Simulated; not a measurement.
## Ti4ReSb4: reading a single point

```xyz
9
Lattice="6.4070 3.6957 -0.0148 -2.1261 3.6791 0.0080 -0.0175 0.0040 6.4776" Properties=species:S:1:pos:R:3 pbc="T T T"
Ti    4.2650    7.3591    6.4315
Ti    2.1473    3.6812    0.0061
Ti   -2.1005    3.6725    3.2398
Ti    2.1132    3.6698    3.2409
Sb   -0.0846    2.4853    1.6262
Sb    4.2498    2.4611    1.6322
Sb    2.0629    1.2421    4.8192
Sb    4.2585    4.9258    4.8883
Re    4.0873    2.3953    5.4318
```

Single point with BLYP, no spin polarisation. Cutoff 420 eV, PAW datasets, 3×4×3 (shifted by 0.5, 0, 0.5 steps) k mesh, fermi-dirac filling (width 0.1 eV).

Question: What does the stress say?

Answer: The pressure is 3.3 GPa (compression positive), so with the atoms held at these fractions the cell would first expand; the forces are large, so a full relaxation may end otherwise. The principal stresses 0.2, 3.0, 6.7 GPa differ, so its shape would change too.

Question: What do density and ELF say about some of the short contacts?

Answer: Sb–Re at 2.41 Å: least valence density 0.68 e/Å³ and ELF 0.39 there. Ti–Re at 2.57 Å: least valence density 0.50 e/Å³ and ELF 0.48 there. Ti–Sb at 2.84 Å: least valence density 0.27 e/Å³ and ELF 0.36 there. These are pseudo-fields; inside the PAW spheres they differ from the all-electron ones.

Question: Metal or insulator?

Answer: It is a metal, with about 5.4 states/eV a cell as the mean within 0.25 eV of the Fermi level, mostly Ti d (79 %).

Question: Is it stable against the elements?

Answer: -0.14 eV an atom against the elements' usual phases (free molecules for gases, crystals otherwise, with no correction for O₂ or N₂), so it is bound against them; other compounds may still compete. Relaxing would lower it.

Question: Which atom feels the largest force, and which way?

Answer: The largest is on Sb7: 4.53 eV/Å, components (-3.72, -2.32, -1.12). It makes 178° with the line to a nearest neighbour, Re9 at 2.41 Å, pointing away from it.

Origin: a cell with a point defect, so it need not be a known compound. Caveats: the k mesh is coarse if the cell is a metal; atoms or cell far from equilibrium; forces of this functional can be a tenth off on these datasets.

The run behind this (9 atoms in its input) took 40 s on 2 threads (processor not recorded). Launch command: `dft run input.yaml --threads 2 --pin off --max-ram 2560MiB --backend cpu --events-out ev --progress --plain --runs-dir out`. The program was a development build.
